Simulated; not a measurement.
# Ge: levels of theory, part 2 of 2

Aim: for Ge, compare levels of theory.

unnamed code; DFT r2SCAN, spin-orbit coupling, plane waves, PAW, and further levels as typed in the inputs. The steps go on from the part before.

## 4. Single point: HSE06 with spin-orbit coupling

The input, input.yaml:

```yaml
crystal:
  lattice:
    - [0.0, 2.868606, 2.799256]
    - [2.868606, 0.0, 2.799256]
    - [2.868606, 2.868606, 0.0]
  atoms:
    - { symbol: Ge, position: [0.0, 0.0, 0.0] }
    - { symbol: Ge, position: [0.25, 0.25, 0.25] }
scf:
  occupations: { method: gaussian, width: 0.01 }
  n_extra_bands: 8
output:
  eigenvalues: true
  eigenstates: { kpoints: [[0, 0, 0], [0.5, 0.5, 0.5]], e_range: [-1.2, 1.6] }
hamiltonian:
  xc: hse06
  pseudopotentials: { kind: paw_fr }
kpoints:
  mp_grid: { grid: [6, 6, 6] }
magnetization:
  noncollinear: true
  spin_orbit: true
```

Launch:

```bash
$ dft run input.yaml --threads 8 --pin off --max-ram 16384MiB --backend cpu --events-out ev --progress --plain --runs-dir out
```

The program printed:

```text
Warning: RAYON_NUM_THREADS=8 ignored (pool sized by the plan → 8); use --threads N
scf.n_extra_bands = 8 over 28 filled bands (N_el = 28.0): the run solves 36 bands
Engine: dft, aarch64-unknown-linux-gnu
Pseudopotentials: kind: paw_fr
Pseudopotential: Ge, paw_fr, valence charge 14, recommended cutoff 420 eV (normal), Ge.paw#standard-fr
Functional definition: HSE06
  parameter a = 0.25
  parameter omega = 0.11/bohr
  exchange = pbe_x - a*pbe_x_sr(omega) + a*exact_x_sr(omega)
  correlation = pbe_c
non-collinear run that drives no moment, with spin-orbit: no starting moment large enough to seed its density (crystal.atoms[].spin), no starting occupations that ask for one, no magnetisation constraint and no magnetic field, so the semilocal B_xc is pinned to zero
Crystal: 2 atoms, lattice volume = 46.070 Å³
Basis set: ecut = 420 eV, 925 PW (Γ)
Bands: 36, of which v1, the nominal top of the filled ones, is band 28 counted from 1 (27 counted from 0)
Symmetry: 16 space group operations + 16 with time reversal
Magnetic group: BNS 141.552 (UNI 1212), of the structure as read, at distance tolerance 3.6e-5 Å
k-points: 30 of 216
Projection manifold: j_resolved (fully-relativistic pseudo-atomic orbitals)
Non-local potential: Ge, projectors of the file, l = 0: 2, l = 1: 4, l = 2: 6, l = 3: 2
PAW form: soft (Blöchl's): semilocal exchange-correlation on the pseudo side does not see the compensation charge
PAW frozen core: Ge, regenerated for the run's functional, and the local potential with it (the file was generated under x = pbe(κ = 0.804, μ = 0.2195149727645171), c = pbe(β = 0.06672455060314922))
PAW one-centre angular grid: Ge, 590 points (default); XC on 205 of its mesh's 2687 points in the sphere
Initial density: superposition of atomic densities (chi_scale 0.1, normalization cell)
Initial wavefunctions: pseudopotential atomic-orbital guess
Functional: x = pbe(κ = 0.804, μ = 0.2195149727645171), c = pbe(β = 0.06672455060314922), warm-up for x = pbe(κ = 0.804, μ = 0.2195149727645171) + 0.25 (exact − pbe) at short range (hse, ω = 0.20786987370883472 Å⁻¹), c = pbe(β = 0.06672455060314922); HSE06 as pw.x's `hse` composes it (authors' and Libxc's form: `xc: wpbeh`)
SCF iter   1: F=—  HF=-8590.094613 eV  |F-HF|=—  |Δ(HF+E_count)|=         —  Δρ=3.26e-2  dr2=4.16e-1  dr2_m=0.00e0 (ungated)  ethr=1.00e-1  |M|=0.00e0 ∫|m|=0.00e0 μB  |m|>n=0.0e0 m-floor=0.0e0 τ_xc=0.0e0  β_m=0.30  ⟨swp⟩=4.1  Hψ=3636  notcnv=0
preconditioner: auto → none  [insulator: Δε(μ)=0.135 eV  Ē_g=23.256 eV  σ=0.010 eV  W_gap=1.00  n_scr=14 (ndim 8)  ℏωp=28.9 eV  f_vac=0.000  D(μ)=0.00/eV (n_scr^D=0)]
SCF iter   2: F=—  HF=-8590.123524 eV  |F-HF|=—  |Δ(HF+E_count)|=   2.89e-2  Δρ=2.39e-2  dr2=2.13e-1  dr2_m=0.00e0 (ungated)  ethr=1.48e-3  |M|=0.00e0 ∫|m|=0.00e0 μB  |m|>n=0.0e0 m-floor=0.0e0 τ_xc=0.0e0  β_m=0.63  ⟨swp⟩=3.5  Hψ=2513  notcnv=0  defer=3
iter 3 solved again at ethr=2.12e-5 eV; its pass at ethr=7.60e-4 eV (dr2=5.94e-3 eV) is discarded
SCF iter   3: F=—  HF=-8590.116741 eV  |F-HF|=—  |Δ(HF+E_count)|=   6.78e-3  Δρ=3.41e-3  dr2=5.95e-3  dr2_m=0.00e0 (ungated)  ethr=2.12e-5  |M|=0.00e0 ∫|m|=0.00e0 μB  |m|>n=0.0e0 m-floor=0.0e0 τ_xc=0.0e0  β_m=0.51  ⟨swp⟩=3.3  Hψ=5166  notcnv=0  defer=7
SCF iter   4: F=—  HF=-8590.109392 eV  |F-HF|=—  |Δ(HF+E_count)|=   7.35e-3  Δρ=1.71e-3  dr2=1.12e-3  dr2_m=0.00e0 (ungated)  ethr=2.12e-5  |M|=0.00e0 ∫|m|=0.00e0 μB  |m|>n=0.0e0 m-floor=0.0e0 τ_xc=0.0e0  β_m=0.72  ⟨swp⟩=3.1  Hψ=3206  notcnv=0
SCF iter   5: F=—  HF=-8590.109046 eV  |F-HF|=—  |Δ(HF+E_count)|=   3.46e-4  Δρ=3.81e-4  dr2=3.52e-5  dr2_m=0.00e0 (ungated)  ethr=4.01e-6  |M|=0.00e0 ∫|m|=0.00e0 μB  |m|>n=0.0e0 m-floor=0.0e0 τ_xc=0.0e0  β_m=0.82  ⟨swp⟩=3.2  Hψ=2537  notcnv=0
SCF iter   6: F=—  HF=-8590.109078 eV  |F-HF|=—  |Δ(HF+E_count)|=   3.18e-5  Δρ=1.06e-4  dr2=2.50e-6  dr2_m=0.00e0 (ungated)  ethr=1.26e-7  |M|=0.00e0 ∫|m|=0.00e0 μB  |m|>n=0.0e0 m-floor=0.0e0 τ_xc=0.0e0  β_m=0.81  ⟨swp⟩=4.0  Hψ=3506  notcnv=0
SCF iter   7: F=—  HF=-8590.109079 eV  |F-HF|=—  |Δ(HF+E_count)|=   8.34e-7  Δρ=5.88e-5  dr2=1.05e-6  dr2_m=0.00e0 (ungated)  ethr=8.94e-9  |M|=0.00e0 ∫|m|=0.00e0 μB  |m|>n=0.0e0 m-floor=0.0e0 τ_xc=0.0e0  β_m=0.90  ⟨swp⟩=2.8  Hψ=1990  notcnv=0
SCF iter   8: F=-8590.109079 eV  HF=-8590.109079 eV  |F-HF|=7.65e-9  |Δ(HF+E_count)|=   2.95e-7  Δρ=6.74e-6  dr2=1.46e-8  dr2_m=0.00e0 (ungated)  ethr=3.75e-9  |M|=0.00e0 ∫|m|=0.00e0 μB  |m|>n=0.0e0 m-floor=0.0e0 τ_xc=0.0e0  ⟨swp⟩=3.0  Hψ=2701  notcnv=0
SCF 1 converged in 8 iterations: F = -8590.109079 eV  dr2 = 1.46e-8
Projection manifold: j_resolved (fully-relativistic pseudo-atomic orbitals)
Initial density: handed on by an earlier stage of this run
Initial wavefunctions: those handed on with the density
Functional: x = pbe(κ = 0.804, μ = 0.2195149727645171) + 0.25 (exact − pbe) at short range (hse, ω = 0.20786987370883472 Å⁻¹), c = pbe(β = 0.06672455060314922); HSE06 as pw.x's `hse` composes it (authors' and Libxc's form: `xc: wpbeh`)
Exchange kernel: α = 0.2500, screened, ω = 0.2079 Å⁻¹, Wigner–Seitz truncation, v(0) = 1046.6583 eV·Å³, q-mesh 6×6×6, nearest image of the exchange supercell L = 24.05 Å, pair-density grid 20×20×20, without the augmentation charges, whose exchange is taken in its separable form by FFT convolution over the k-point mesh (sized by the pseudopotential files, 24×24×24 at the most), smooth part of the exact exchange by density-matrix convolution
Frozen-core exchange: fock
iter 1 solved again at ethr=4.63e-5 eV; its pass at ethr=1.00e-1 eV (dr2=1.30e-2 eV) is discarded
SCF iter   1: F=—  HF=-8590.333208 eV  |F-HF|=—  |Δ(HF+E_count)|=         —  Δρ=1.24e-2  dr2=2.27e-2  dr2_m=0.00e0 (ungated)  ethr=4.63e-5  |M|=0.00e0 ∫|m|=0.00e0 μB  |m|>n=0.0e0 m-floor=0.0e0 τ_xc=0.0e0  β_m=0.30  ⟨swp⟩=4.4  Hψ=6327  notcnv=0
eigensolver tolerance schedule calibrated: the retry pair's looser diagonalisation under-reported the residual by θ = 0.37 (0.11/decade); ethr = c·dr2/N_el runs at the constant in force after the calibration composes with the one it found (an armed cap, an earlier calibration), c = 8.0e-2
preconditioner: auto → none  [insulator: Δε(μ)=0.315 eV  Ē_g=26.739 eV  σ=0.010 eV  W_gap=1.00  n_scr=14 (ndim 8)  ℏωp=28.9 eV  f_vac=0.073  D(μ)=0.00/eV (n_scr^D=0)]
SCF iter   2: F=—  HF=-8590.317580 eV  |F-HF|=—  |Δ(HF+E_count)|=   1.56e-2  Δρ=6.90e-3  dr2=7.95e-3  dr2_m=0.00e0 (ungated)  ethr=4.63e-5  |M|=0.00e0 ∫|m|=0.00e0 μB  |m|>n=0.0e0 m-floor=0.0e0 τ_xc=0.0e0  β_m=0.41  ⟨swp⟩=3.0  Hψ=2762  notcnv=0
SCF iter   3: F=—  HF=-8590.314881 eV  |F-HF|=—  |Δ(HF+E_count)|=   2.70e-3  Δρ=2.06e-3  dr2=1.35e-3  dr2_m=0.00e0 (ungated)  ethr=1.68e-5  |M|=0.00e0 ∫|m|=0.00e0 μB  |m|>n=0.0e0 m-floor=0.0e0 τ_xc=0.0e0  β_m=0.66  ⟨swp⟩=3.0  Hψ=2764  notcnv=0
SCF iter   4: F=—  HF=-8590.324342 eV  |F-HF|=—  |Δ(HF+E_count)|=   9.46e-3  Δρ=1.05e-3  dr2=1.61e-4  dr2_m=0.00e0 (ungated)  ethr=1.57e-6  |M|=0.00e0 ∫|m|=0.00e0 μB  |m|>n=0.0e0 m-floor=0.0e0 τ_xc=0.0e0  β_m=0.66  ⟨swp⟩=4.1  Hψ=4034  notcnv=0
SCF iter   5: F=—  HF=-8590.324245 eV  |F-HF|=—  |Δ(HF+E_count)|=   9.72e-5  Δρ=5.35e-5  dr2=1.39e-5  dr2_m=0.00e0 (ungated)  ethr=4.15e-7  |M|=0.00e0 ∫|m|=0.00e0 μB  |m|>n=0.0e0 m-floor=0.0e0 τ_xc=0.0e0  β_m=0.80  ⟨swp⟩=3.0  Hψ=2532  notcnv=0
SCF iter   6: F=-8590.324364 eV  HF=-8590.324366 eV  |F-HF|=1.26e-6  |Δ(HF+E_count)|=   1.21e-4  Δρ=1.11e-4  dr2=2.07e-6  dr2_m=0.00e0 (ungated)  ethr=2.63e-9  |M|=0.00e0 ∫|m|=0.00e0 μB  |m|>n=0.0e0 m-floor=0.0e0 τ_xc=0.0e0  ⟨swp⟩=4.9  Hψ=4070  notcnv=0
SCF 2 stopped early in 6 iterations: F = -8590.324364 eV  dr2 = 2.07e-6
hybrid outer 1: dexx = +1.106e-2 eV, tail = 6.99e-5 eV
Projection manifold: j_resolved (fully-relativistic pseudo-atomic orbitals)
Exchange kernel: α = 0.2500, screened, ω = 0.2079 Å⁻¹, Wigner–Seitz truncation, v(0) = 1046.6583 eV·Å³, q-mesh 6×6×6, nearest image of the exchange supercell L = 24.05 Å, pair-density grid 20×20×20, without the augmentation charges, whose exchange is taken in its separable form by FFT convolution over the k-point mesh (sized by the pseudopotential files, 24×24×24 at the most), smooth part of the exact exchange by density-matrix convolution
Frozen-core exchange: fock
SCF iter   1: F=—  HF=-8590.324925 eV  |F-HF|=—  |Δ(HF+E_count)|=         —  Δρ=1.02e-4  dr2=1.78e-6  dr2_m=0.00e0 (ungated)  ethr=1.25e-6  |M|=0.00e0 ∫|m|=0.00e0 μB  |m|>n=0.0e0 m-floor=0.0e0 τ_xc=0.0e0  β_m=0.30  ⟨swp⟩=3.3  Hψ=2322  notcnv=0
preconditioner: auto → none  [insulator: Δε(μ)=0.490 eV  Ē_g=26.536 eV  σ=0.010 eV  W_gap=1.00  n_scr=14 (ndim 8)  ℏωp=28.9 eV  f_vac=0.073  D(μ)=0.00/eV (n_scr^D=0)]
iter 2 solved again at ethr=5.08e-10 eV; its pass at ethr=5.69e-9 eV (dr2=1.42e-7 eV) is discarded
SCF iter   2: F=—  HF=-8590.324926 eV  |F-HF|=—  |Δ(HF+E_count)|=   1.34e-6  Δρ=1.87e-5  dr2=2.34e-7  dr2_m=0.00e0 (ungated)  ethr=5.08e-10  |M|=0.00e0 ∫|m|=0.00e0 μB  |m|>n=0.0e0 m-floor=0.0e0 τ_xc=0.0e0  β_m=0.30  ⟨swp⟩=2.0  Hψ=4979  notcnv=0  defer=2
SCF iter   3: F=-8590.324926 eV  HF=-8590.324926 eV  |F-HF|=2.33e-8  |Δ(HF+E_count)|=   5.61e-8  Δρ=1.16e-5  dr2=8.06e-8  dr2_m=0.00e0 (ungated)  ethr=5.08e-10  |M|=0.00e0 ∫|m|=0.00e0 μB  |m|>n=0.0e0 m-floor=0.0e0 τ_xc=0.0e0  ⟨swp⟩=3.0  Hψ=2528  notcnv=0
SCF 3 converged in 3 iterations: F = -8590.324926 eV  dr2 = 8.06e-8
hybrid outer 2: dexx = +1.012e-6 eV, tail = 2.24e-7 eV, Δε = 3.67e-3 eV (about 3.37e-4 eV left of the loop's levels)
NSCF: frozen V_eff on 2 k-points
hybrid SCF converged: 2 outer / 9 inner (+8 warm-up), last move |dexx| = 1.01e-6 eV, tail = 2.24e-7 eV
Magnetization: |M| = 0.0000 μB,  M = (+0.0000, +0.0000, +0.0000) μB
Absolute magnetization: 0.0000 μB (∫|m|)
  site 0: m = (+0.0000, +0.0000, +0.0000) μB, |m| = 0.0000 μB  (R = 1.02 Å)
  site 1: m = (+0.0000, +0.0000, +0.0000) μB, |m| = 0.0000 μB  (R = 1.02 Å)
Free energy (F): -8590.324926 eV
Frozen-core exchange: fock
Harris-Foulkes:  -8590.324926 eV  (|F-HF|=2.33e-8)
Internal energy: -8590.324926 eV  (E = F + TS)
E sigma→0 (E₀):  -8590.324926 eV
Fermi energy:    8.469106 eV
--- Per-component energies (eV) ---
  E_band       = -379.601438
  E_kinetic    = 220.864942
  E_local      = -4969.956083  (includes V_loc(G=0)·N_el)
  E_nonlocal   = 839.610559
  E_hartree    = 2184.243922
  E_xc         = -121.508504
  E_vxc        = -103.611543  (∫ρ·V_xc dr)
  E_exx        = -108.960890  (= α·E_x^exact, valence–valence)
  E_paw        = -3961.990371  (= ΣΔE_a)
  E_vpaw       = -517.056572  (= ΣTr[D̂ρ^β])
  E_aug_tail   = 0.000579  (compensation charges beyond the density's cutoff)
  E_ewald      = -2671.899871
  E_core_change = -0.729210  (= ΣΔE_core)
  E_smearing   = -0.000000  (= −TS)
  E_closure    = -0.000000  (closes the sum)
  Σ components = -8590.324926   (vs F -8590.324926, Δ=0.00e0)
--- Band table (eV; the first three rows and the last of 30) ---
  k-point 0: bands = ["-20.1741", "-20.1741", "-20.1728", "-20.1728", "-20.1141", "-20.1141", "-20.1123", "-20.1123", "-19.6532", "-19.6532", "-19.5206", "-19.5206", "-19.5178", "-19.5178", "-19.4796", "-19.4796", "-19.4753", "-19.4753", "-19.4141", "-19.4141", "-5.8769", "-5.8769", "7.8012", "7.8012", "8.0734", "8.0734", "8.2233", "8.2233", "8.7149", "8.7149", "11.0707", "11.0707", "11.2857", "11.2857", "11.3480", "11.3480"]
  k-point 1: bands = ["-20.1756", "-20.1756", "-20.1691", "-20.1691", "-20.1174", "-20.1174", "-20.1100", "-20.1100", "-19.6425", "-19.6425", "-19.5363", "-19.5363", "-19.5271", "-19.5271", "-19.4686", "-19.4686", "-19.4649", "-19.4649", "-19.4184", "-19.4184", "-5.5095", "-5.5095", "4.7493", "4.7493", "7.3671", "7.3671", "7.6254", "7.6254", "9.5949", "9.5949", "11.8722", "11.8722", "12.0278", "12.0278", "12.9108", "12.9108"]
  k-point 2: bands = ["-20.1787", "-20.1787", "-20.1584", "-20.1584", "-20.1272", "-20.1272", "-20.1050", "-20.1050", "-19.6180", "-19.6180", "-19.5630", "-19.5630", "-19.5378", "-19.5378", "-19.4552", "-19.4552", "-19.4499", "-19.4499", "-19.4286", "-19.4286", "-4.4891", "-4.4891", "1.4943", "1.4943", "6.6546", "6.6546", "6.9440", "6.9440", "9.0089", "9.0089", "12.4297", "12.4297", "12.5944", "12.5944", "15.9549", "15.9549"]
  k-point 29: bands = ["-20.1679", "-20.1679", "-20.1679", "-20.1679", "-20.1125", "-20.1125", "-20.1125", "-20.1125", "-19.5839", "-19.5839", "-19.5839", "-19.5839", "-19.5167", "-19.5167", "-19.5167", "-19.5167", "-19.4256", "-19.4256", "-19.4256", "-19.4256", "-1.5231", "-1.5231", "-1.5231", "-1.5231", "4.6190", "4.6190", "4.6190", "4.6190", "9.1841", "9.1841", "9.1841", "9.1841", "18.6649", "18.6649", "18.6649", "18.6649"]
```

It took 48 s on 8 threads of Arm Neoverse V2, shared host; peak memory 2.8 GiB.

## 5. Results

This closing draws on all 2 parts.

| step | level | volume (Å³/atom) | pressure (GPa) | energy (eV) | gap on the mesh (eV) | time |
| --- | --- | --- | --- | --- | --- | --- |
| 2 | r2SCAN with spin-orbit coupling | 23.03 | n/a | -8600.306 | 0.09 | 3 s |
| 3 | r2SCAN | 23.03 | n/a | -8605.769 | 0.14 | 0.71 s |
| 4 | HSE06 with spin-orbit coupling | 23.03 | n/a | -8590.325 | 0.49 | 48 s |

Totals of different systems or levels have different zeros; only balanced differences at one level mean anything.

In words: The gap on the mesh runs from 0.09 eV with r2SCAN with spin-orbit coupling to 0.49 eV with HSE06 with spin-orbit coupling.

Real Ge has a narrow gap, which semilocal functionals close or nearly close; near the undistorted cell a metallic reading is the functional's, not the solid's.
